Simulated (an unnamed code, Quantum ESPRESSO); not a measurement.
# Li(100), 5 layers, one monolayer of B on hollow sites: vacuum level and surface dipole, part 2 of 6

How much energy does it take to lift an electron out of Li(100), 5 layers, one monolayer of B on hollow sites, and how far do the settings matter?

Quantum ESPRESSO 7.5; plane-wave DFT, PBE, GBRV ultrasoft pseudopotentials; geometry and cross-check by the unnamed code with PAW datasets.

So far. Step 2 (Geometry from the unnamed code): The relaxation lowers the energy by 41 meV an atom. Held were the atoms numbered 1, 2 and 3; the forces quoted are those on the free ones.

**3. SCF with pw.x**

A dipole correction (tefield, dipfield, eamp = 0) lets each face keep its own vacuum level; its ramp sits in the vacuum at emaxpos, and symmetry is switched off.

Level of this step: plane-wave DFT, PBE, GBRV ultrasoft pseudopotentials (Quantum ESPRESSO 7.5).

Contents of scf.in:

```
&control
  prefix = 'scf'
  outdir = './out'
  pseudo_dir = './pseudo'
  calculation = 'scf'
  tprnfor = .true.
  tefield = .true.
  dipfield = .true.
/
&system
  ibrav = 0
  nat = 6
  ntyp = 2
  ecutwfc = 40
  ecutrho = 200
  occupations = 'smearing'
  smearing = 'mv'
  degauss = 0.02
  edir = 3
  emaxpos = 0.97
  eopreg = 0.04
  eamp = 0.0
/
&electrons
  conv_thr = 1e-07
  mixing_beta = 0.4
  electron_maxstep = 120
  mixing_mode = 'local-TF'
/
ATOMIC_SPECIES
  Li  6.9400  li_pbe_v1.4.uspp.F.UPF
  B   10.8100  b_pbe_v1.4.uspp.F.UPF
CELL_PARAMETERS angstrom
  3.49000000000000 0.00000000000000 0.00000000000000
  0.00000000000000 3.49000000000000 0.00000000000000
  0.00000000000000 0.00000000000000 25.98000000000000
ATOMIC_POSITIONS crystal
  Li  0.000000000000 0.000000000000 0.319476520400
  Li  0.500000000000 0.500000000000 0.386643572000
  Li  0.000000000000 0.000000000000 0.453810623600
  Li  0.500000000000 0.500000000000 0.519034144711
  Li  0.000000000000 0.000000000000 0.603666529767
  B   0.500000000000 0.500000000000 0.603921895498
K_POINTS automatic
  8 8 1 0 0 0
```

Command:

```bash
$ OMP_NUM_THREADS=1 mpirun -n 2 pw.x -nk 2 -in scf.in > scf.out
```

Output:

```text
Program PWSCF v.7.5 starts
[citation notice left out]

     Parallel version (MPI & OpenMP), running on       2 processor cores
     Number of MPI processes:                 2
     Threads/MPI process:                     1

     MPI processes distributed on     1 nodes
[...]
Current dimensions of program PWSCF are:
     Max number of different atomic species (ntypx) = 10
     Max number of k-points (npk) =  40000
     Max angular momentum in pseudopotentials (lmaxx) =  4
     Presently no symmetry can be used with electric field

     K-points division:     npool     =       2
     Subspace diagonalization in iterative solution of the eigenvalue problem:
     a serial algorithm will be used

     G-vector sticks info
     --------------------
     sticks:   dense  smooth     PW     G-vecs:    dense   smooth      PW
     Sum         681     553    177               101765    73037   12477

     Using Slab Decomposition

     bravais-lattice index     =            0
     lattice parameter (alat)  =       6.5951  a.u.
     unit-cell volume          =    2135.4362 (a.u.)^3
     number of atoms/cell      =            6
     number of atomic types    =            2
     number of electrons       =        18.00
     number of Kohn-Sham states=           13
     kinetic-energy cutoff     =      40.0000  Ry
     charge density cutoff     =     200.0000  Ry
     scf convergence threshold =      1.0E-07
     mixing beta               =       0.4000
     number of iterations used =            8  local-TF  mixing
     Exchange-correlation=  SLA  PW   PBX  PBC
                           (   1   4   3   4   0   0   0)

     celldm(1)=   6.595144  celldm(2)=   0.000000  celldm(3)=   0.000000
     celldm(4)=   0.000000  celldm(5)=   0.000000  celldm(6)=   0.000000

     crystal axes: (cart. coord. in units of alat)
               a(1) = (   1.000000   0.000000   0.000000 )
               a(2) = (   0.000000   1.000000   0.000000 )
               a(3) = (   0.000000   0.000000   7.444126 )

     reciprocal axes: (cart. coord. in units 2 pi/alat)
               b(1) = (  1.000000  0.000000  0.000000 )
               b(2) = (  0.000000  1.000000  0.000000 )
               b(3) = (  0.000000  0.000000  0.134334 )

     PseudoPot. # 1 for Li read from file:
     ./pseudo/li_pbe_v1.4.uspp.F.UPF
     Pseudo is Ultrasoft, Zval =  3.0
     Generated by new atomic code, or converted to UPF format
     Using radial grid of  751 points,  5 beta functions with:
                l(1) =   0
                l(2) =   0
                l(3) =   0
                l(4) =   1
                l(5) =   1
     Q(r) pseudized with 10 coefficients,  rinner =    1.150   1.150   1.150

     PseudoPot. # 2 for B  read from file:
     ./pseudo/b_pbe_v1.4.uspp.F.UPF
     Pseudo is Ultrasoft + core correction, Zval =  3.0
     Generated by new atomic code, or converted to UPF format
     Using radial grid of  781 points,  4 beta functions with:
                l(1) =   0
                l(2) =   0
                l(3) =   1
                l(4) =   1
     Q(r) pseudized with  8 coefficients,  rinner =    1.100   1.100   1.100

     atomic species   valence    mass     pseudopotential
     Li                3.00     6.94000     Li( 1.00)
     B                 3.00    10.81000     B ( 1.00)

     No symmetry found

   Cartesian axes

     site n.     atom                  positions (alat units)
         1        Li     tau(   1) = (   0.0000000   0.0000000   2.3782235  )
         2        Li     tau(   2) = (   0.5000000   0.5000000   2.8782235  )
         3        Li     tau(   3) = (   0.0000000   0.0000000   3.3782235  )
         4        Li     tau(   4) = (   0.5000000   0.5000000   3.8637556  )
         5        Li     tau(   5) = (   0.0000000   0.0000000   4.4937698  )
         6        B      tau(   6) = (   0.5000000   0.5000000   4.4956707  )

     number of k points=    34  Marzari-Vanderbilt smearing, width (Ry)=  0.0200
                       cart. coord. in units 2pi/alat
        k(    1) = (   0.0000000   0.0000000   0.0000000), wk =   0.0312500
        k(    2) = (   0.0000000   0.1250000   0.0000000), wk =   0.0625000
        k(    3) = (   0.0000000   0.2500000   0.0000000), wk =   0.0625000
        k(    4) = (   0.0000000   0.3750000   0.0000000), wk =   0.0625000
        k(    5) = (   0.0000000  -0.5000000   0.0000000), wk =   0.0312500
        k(    6) = (   0.1250000   0.0000000   0.0000000), wk =   0.0625000
        k(    7) = (   0.1250000   0.1250000   0.0000000), wk =   0.0625000
        k(    8) = (   0.1250000   0.2500000   0.0000000), wk =   0.0625000
        k(    9) = (   0.1250000   0.3750000   0.0000000), wk =   0.0625000
        k(   10) = (   0.1250000  -0.5000000   0.0000000), wk =   0.0625000
[...]
k(   34) = (  -0.5000000  -0.5000000   0.0000000), wk =   0.0312500

     Dense  grid:   101765 G-vectors     FFT dimensions: (  30,  30, 225)

     Smooth grid:    73037 G-vectors     FFT dimensions: (  27,  27, 200)

     Initial potential from superposition of free atoms

     starting charge      15.7460, renormalised to      18.0000

     negative rho (up, down):  1.629E-04 0.000E+00

     Adding external electric field

     Computed dipole along edir(3) :
        Dipole               -3.1053 Ry au,         -7.8928 Debye
        Dipole field         -0.0183 Ry au,

        Potential amp.        1.7225 Ry
        Total length         47.1313 bohr

     Starting wfcs are   29 randomized atomic wfcs

     Self-consistent Calculation

     iteration #  1     ecut=    40.00 Ry     beta= 0.40
     Davidson diagonalization with overlap
     ethr =  1.00E-02,  avg # of iterations = 10.4

     negative rho (up, down):  8.338E-02 0.000E+00

     Adding external electric field

     Computed dipole along edir(3) :
        Dipole                0.2820 Ry au,          0.7167 Debye
        Dipole field          0.0017 Ry au,

        Potential amp.       -0.1564 Ry
        Total length         47.1313 bohr

     total energy              =     -78.19982919 Ry
     estimated scf accuracy    <     106.39453046 Ry

     iteration #  2     ecut=    40.00 Ry     beta= 0.40
[...]
negative rho (up, down):  1.390E-01 0.000E+00

[...]
negative rho (up, down):  7.386E-05 0.000E+00

[...]
Dipole               -0.5386 Ry au,         -1.3690 Debye
[...]
total energy              =     -78.48521665 Ry
     estimated scf accuracy    <       0.83407896 Ry

     iteration # 12     ecut=    40.00 Ry     beta= 0.40
[...]
negative rho (up, down):  7.497E-04 0.000E+00

[...]
Dipole               -0.6265 Ry au,         -1.5923 Debye
[...]
total energy              =     -78.47832287 Ry
     estimated scf accuracy    <       0.18917701 Ry

     iteration # 13     ecut=    40.00 Ry     beta= 0.40
[...]
negative rho (up, down):  8.548E-05 0.000E+00

[...]
Dipole               -0.6074 Ry au,         -1.5438 Debye
[...]
total energy              =     -78.48722542 Ry
     estimated scf accuracy    <       0.04496046 Ry

     iteration # 14     ecut=    40.00 Ry     beta= 0.40
[...]
negative rho (up, down):  6.990E-03 0.000E+00

[...]
Dipole               -0.4751 Ry au,         -1.2076 Debye
[...]
total energy              =     -78.48096544 Ry
     estimated scf accuracy    <       0.04190383 Ry

[...]
iteration # 25     ecut=    40.00 Ry     beta= 0.40
[...]
negative rho (up, down):  6.918E-05 0.000E+00

[...]
Dipole               -0.2022 Ry au,         -0.5141 Debye
[...]
total energy              =     -78.48226262 Ry
     estimated scf accuracy    <       0.00007693 Ry

     iteration # 26     ecut=    40.00 Ry     beta= 0.40
[...]
negative rho (up, down):  3.331E-05 0.000E+00

[...]
Dipole               -0.2051 Ry au,         -0.5213 Debye
[...]
total energy              =     -78.48226361 Ry
     estimated scf accuracy    <       0.00004089 Ry

     iteration # 27     ecut=    40.00 Ry     beta= 0.40
[...]
negative rho (up, down):  5.135E-06 0.000E+00

[...]
Dipole               -0.2072 Ry au,         -0.5267 Debye
[...]
total energy              =     -78.48226491 Ry
     estimated scf accuracy    <       0.00000444 Ry

     iteration # 28     ecut=    40.00 Ry     beta= 0.40
[...]
negative rho (up, down):  8.900E-07 0.000E+00

[...]
Dipole               -0.2062 Ry au,         -0.5241 Debye
[...]
total energy              =     -78.48226546 Ry
     estimated scf accuracy    <       0.00000098 Ry

     iteration # 29     ecut=    40.00 Ry     beta= 0.40
[...]
negative rho (up, down):  1.407E-05 0.000E+00

[...]
Dipole               -0.2054 Ry au,         -0.5220 Debye
[...]
total energy              =     -78.48226606 Ry
     estimated scf accuracy    <       0.00000025 Ry

     iteration # 30     ecut=    40.00 Ry     beta= 0.40
[...]
negative rho (up, down):  2.596E-05 0.000E+00

[...]
Dipole               -0.2052 Ry au,         -0.5216 Debye
[...]
total energy              =     -78.48226618 Ry
     estimated scf accuracy    <       0.00000026 Ry

     iteration # 31     ecut=    40.00 Ry     beta= 0.40
[...]
negative rho (up, down):  2.495E-05 0.000E+00

[...]
Dipole               -0.2055 Ry au,         -0.5223 Debye
[...]
total energy              =     -78.48226622 Ry
     estimated scf accuracy    <       0.00000026 Ry

     iteration # 32     ecut=    40.00 Ry     beta= 0.40
[...]
negative rho (up, down):  2.583E-05 0.000E+00

[...]
Dipole               -0.2062 Ry au,         -0.5241 Debye
[...]
End of self-consistent calculation

          k = 0.0000 0.0000 0.0000 (  9163 PWs)   bands (ev):

   -49.2408 -48.6055 -48.4459 -48.3156 -47.4846  -8.3649  -5.0291  -3.9425
    -2.9265  -1.6389  -0.1679  -0.1679   0.1546

          k = 0.0000 0.1250 0.0000 (  9165 PWs)   bands (ev):

   -49.2407 -48.6052 -48.4457 -48.3154 -47.4843  -8.2619  -4.8850  -3.8004
    -2.7855  -1.5241  -0.7801  -0.0646   0.3277

          k = 0.0000 0.2500 0.0000 (  9171 PWs)   bands (ev):

   -49.2402 -48.6046 -48.4454 -48.3151 -47.4838  -7.9786  -4.4541  -3.3966
    -2.3886  -2.0247  -1.0908   0.4329   0.6685

          k = 0.0000 0.3750 0.0000 (  9096 PWs)   bands (ev):

   -49.2398 -48.6040 -48.4451 -48.3147 -47.4833  -7.6196  -3.7701  -3.2088
    -2.5115  -1.8370  -1.4082  -0.5730   0.3886

          k = 0.0000-0.5000 0.0000 (  9106 PWs)   bands (ev):

   -49.2396 -48.6038 -48.4450 -48.3146 -47.4831  -7.4336  -3.6656  -2.7098
    -2.6331  -1.8800  -1.5163  -1.1741   0.4444

          k = 0.1250 0.0000 0.0000 (  9165 PWs)   bands (ev):

   -49.2407 -48.6052 -48.4457 -48.3154 -47.4843  -8.2619  -4.8850  -3.8004
    -2.7855  -1.5241  -0.7801  -0.0645   0.3277

[...]
the Fermi energy is    -1.9573 ev

!    total energy              =     -78.48226623 Ry
     estimated scf accuracy    <       0.00000002 Ry
     smearing contrib. (-TS)   =      -0.00042356 Ry
     internal energy E=F+TS    =     -78.48184267 Ry

     The total energy is F=E-TS. E is the sum of the following terms:
     one-electron contribution =    -352.49179157 Ry
     hartree contribution      =     169.25924024 Ry
     xc contribution           =     -19.42041884 Ry
     ewald contribution        =     124.17087727 Ry
     electric field correction =       0.00025023 Ry

     convergence has been achieved in  32 iterations

     negative rho (up, down):  2.583E-05 0.000E+00

     Forces acting on atoms (cartesian axes, Ry/au):

     atom    1 type  1   force =     0.00000056   -0.00000022   -0.00021033
     atom    2 type  1   force =     0.00000004    0.00000025    0.00421568
     atom    3 type  1   force =    -0.00000043   -0.00000014   -0.00406766
     atom    4 type  1   force =    -0.00000092   -0.00000006   -0.00096800
     atom    5 type  1   force =     0.00000060    0.00000018    0.00015503
     atom    6 type  2   force =     0.00000015   -0.00000000    0.00087528

     Total force =     0.006007     Total SCF correction =     0.000192

[...]
=------------------------------------------------------------------------------=
   JOB DONE.
=------------------------------------------------------------------------------=
[key lines of the parts left out:]
Dipole field         -0.0012 Ry au,
```

Read from the output:

* free energy: -1067.8056 eV
* Fermi energy: -1.957 eV
* dipole along the normal: -0.1091 e·Å

The run needed 32 iterations to bring the estimated error under 1e-07 Ry; the largest force on any atom, held or free, is 0.11 eV/Å.

**4. Potential by pp.x**

The vacuum level is read from the electrostatic potential (plot_num = 11), averaged over planes.

Contents of pot.in:

```
&inputpp
  prefix = 'scf'
  outdir = './out'
  filplot = 'pot.dat'
  plot_num = 11
/
```

Command:

```bash
$ OMP_NUM_THREADS=1 mpirun -n 2 pp.x -in pot.in > pot.out
```

Output:

```text
[banner, memory and clock lines left out]
Program POST-PROC v.7.5 starts

          URL

     ./out/scf.save/

     IMPORTANT: XC functional enforced from input :
     Exchange-correlation= PBE
                           (   1   4   3   4   0   0   0)
     Any further DFT definition will be discarded
     Please, verify this is what you really want

     negative rho (up, down):  2.583E-05 0.000E+00

     Adding external electric field

     Computed dipole along edir(3) :
        Dipole               -0.2062 Ry au,         -0.5241 Debye
        Dipole field         -0.0012 Ry au,

        Potential amp.        0.1144 Ry
        Total length         47.1313 bohr

     Calling punch_plot, plot_num =  11

     Adding external electric field

     Computed dipole along edir(3) :
        Dipole               -0.2062 Ry au,         -0.5241 Debye
        Dipole field         -0.0012 Ry au,

        Potential amp.        0.1144 Ry
        Total length         47.1313 bohr

     Writing data to file  pot.dat
     Message from routine chdens:
     namelist plot not found or invalid, exiting
```

Numbers from this step:

```
work function of the upper face                                       : 4.540 eV
slope of the potential above                                          : 5.54e-5 eV/Å
upper vacuum line continued to the top atoms, over the Fermi level    : 4.539 eV
work function of the lower face                                       : 2.918 eV
slope of the potential below                                          : -4.16e-4 eV/Å
lower vacuum line continued to the bottom atoms, over the Fermi level : 2.916 eV
```

Electrostatic potential energy of an electron, with the sawtooth; zero at the Fermi level. Table of potential energy, planar mean by z:

| z (Å) | potential energy, planar mean (eV) |
| --- | --- |
| 0.0 | 3.32 |
| 0.5 | 2.92 |
| 1.0 | 2.92 |
| 1.5 | 2.92 |
| 2.0 | 2.92 |
| 2.5 | 2.92 |
| 3.0 | 2.92 |
| 3.5 | 2.92 |
| 4.0 | 2.92 |
| 4.5 | 2.91 |
| 5.0 | 2.90 |
| 5.5 | 2.87 |
| 6.0 | 2.79 |
| 6.5 | 2.58 |
| 7.0 | 2.09 |
| 7.5 | 1.03 |
| 8.0 | -0.859 |
| 8.5 | -1.02 |
| 9.0 | 0.463 |
| 9.5 | 0.194 |
| 10.0 | -0.776 |
| 10.5 | -0.0547 |
| 11.0 | 0.773 |
| 11.5 | -0.483 |
| 12.0 | -0.740 |
| 12.5 | 0.320 |
| 13.0 | -0.301 |
| 13.5 | -0.783 |
| 14.0 | 0.896 |
| 14.5 | 2.33 |
| 15.0 | 0.419 |
| 15.5 | -5.87 |
| 16.0 | -4.64 |
| 16.5 | 1.42 |
| 17.0 | 3.59 |
| 17.5 | 4.25 |
| 18.0 | 4.45 |
| 18.5 | 4.51 |
| 19.0 | 4.53 |
| 19.5 | 4.54 |
| 20.0 | 4.54 |
| 20.5 | 4.54 |
| 21.0 | 4.54 |
| 21.5 | 4.54 |
| 22.0 | 4.54 |
| 22.5 | 4.54 |
| 23.0 | 4.54 |
| 23.5 | 4.54 |
| 24.0 | 4.54 |
| 24.5 | 4.54 |
| 25.0 | 4.54 |
| 25.5 | 4.07 |

Electrostatic potential energy in the ca plane at fractional y = 0.500, with atoms of Li and B within 0.2 Å of it. With pseudopotentials it is smooth inside the atoms' cores, unlike the true potential.

Values in eV, 5 rows by 16 columns, each cell a mean:
```
  2   2   1   2   3   1   2   3   3   4   5   5   5   5   5   5
  3   0  -9   0   2  -6  -5  -5 -10   3   5   5   5   5   5   5
  3  -2 -15  -3   2 -11 -10 -10 -16   2   5   5   5   5   5   5
  3   1  -5   1   2  -3  -2  -2  -5   3   5   5   5   5   5   5
  2   2   2   3   3   2   3   4   3   4   5   5   5   5   5   5
```
Columns run along c (16.0 Å, from fractional 0.30 to 0.91 of the cell; values clipped at the 3rd and 97th percentile), rows up along a (3.5 Å). Atoms in or near the plane, at fractional coordinates: Li at (0.39, 0.50), Li at (0.52, 0.50), B at (0.60, 0.50).

The vacuum is flat to 0.4 meV/Å, so its level is well defined. Inside the slab the curve depends on the local part of the pseudopotentials; only the vacuum level has a meaning of its own.

**5. Macroscopic average**

average.x takes the planar mean and smooths it over a window of one repeat.

Contents of avg.in:

```
1
pot.dat
1.0
596
3
3.2975720875
```

Command:

```bash
$ OMP_NUM_THREADS=1 average.x < avg.in > avg.out
```

Output:

```text
[banner, memory and clock lines left out]
Program AVERAGE v.7.5 starts

          URL

     Reading header from file  pot.dat
     Reading data from file  pot.dat
     Output written to file avg.dat

[...]
```

This step gave:

- average.x's running mean inside the slab, on the run's own zero: -2.016 eV
- mean potential by an exact Fourier window inside the slab, on the run's own zero: -2.019 eV

The potential energy (planar mean) oscillates, so the rows of the table below give means over windows of 1.81 Å about each position, cut where the curve ends. Its maxima inside the range that stand out by 2 % of the span (Å: eV): 9.2: 0.659, 10.9: 0.809, 12.6: 0.388, 14.5: 2.36, 25.1: 4.55. Its minima: 8.3: -1.17, 10.0: -0.788, 11.8: -0.794, 13.3: -0.882, 15.7: -6.74.

Electrostatic potential energy of an electron, with the sawtooth; zero at the Fermi level; window 1.7450 Å. Table of potential energy by z; means over each step:

| z (Å) | planar mean (eV) | running mean (eV) |
| --- | --- | --- |
| 0.91 | 2.95 | 3.04 |
| 2.71 | 2.92 | 2.92 |
| 4.52 | 2.91 | 2.90 |
| 6.33 | 2.54 | 2.40 |
| 8.14 | -0.156 | 0.0727 |
| 9.95 | -0.0580 | -0.104 |
| 11.76 | -0.104 | -0.157 |
| 13.57 | 0.260 | 0.266 |
| 15.38 | -2.37 | -1.66 |
| 17.20 | 3.36 | 2.69 |
| 19.00 | 4.52 | 4.51 |
| 20.81 | 4.54 | 4.54 |
| 22.62 | 4.54 | 4.54 |
| 24.43 | 4.53 | 4.45 |

Where the running mean is not flat inside, average.x's window, rounded to the grid, doesn't match the spacings there.

(Continued in part 3 of 6.)

[Logs are printed without paths, hosts, clocks, repeated set-up lines and the standing remarks that a program may print on its own settings, such as how far it seeks lower states.]

[Hosts, paths, dates, database ids (printed as entryN), source tags and the programs' standing remarks are cut or masked in the printed files.]

[Maps of the electrostatic potential energy from the unnamed code leave out the sawtooth potential of an applied field or a dipole correction, so their vacuum need not be flat; planar profiles and work functions include it.]
